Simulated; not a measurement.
Two states of CoP

```yaml
crystal:
  lattice:
    - [4.95138, 2.47569, 2.47569]
    - [2.47569, 4.95138, 2.47569]
    - [2.47569, 2.47569, 4.95138]
  atoms:
    - { symbol: Co, position: [0.00000, 0.00000, 0.00000] }
    - { symbol: Co, position: [0.50000, 0.50000, 0.50000] }
    - { symbol: P, position: [0.25000, 0.25000, 0.25000] }
    - { symbol: P, position: [0.75000, 0.75000, 0.75000] }
```

Level: PBE, with U_eff = 2.25 eV on Co d (all-electron-ortho-atomic projectors); 420 eV; 6×6×6 Γ-centred mesh; gaussian occupations (width 0.0345 eV); the program, fixed geometry.

State A: Co1 up, Co2 down (collinear spin). State B: Co1 down, Co2 down (collinear spin).

Compare the two self-consistent states.

State B is lower by 43.3 meV an atom at zero smearing.

```tsv
state	free energy (meV/atom)	largest moment in a small sphere (μB)	net moment (μB/cell)	gap on mesh (eV)	pressure (GPa)	largest force (eV/Å)
A	43.2	1.56	0.00	metal	-10.6	0.17
B	0.0	1.88	3.76	metal	-8.6	0.00
```

Origin: a known structure type with other elements, at an estimated volume, so it need not be a known compound. Caveats: the k mesh is coarse if the cell is a metal; atoms or cell far from equilibrium.

Of two timed runs behind this (inputs of 4 atoms), the shorter took 3.3 min of wall time and the longer 3.8 min, on one thread (processor not recorded). The program was a development build.
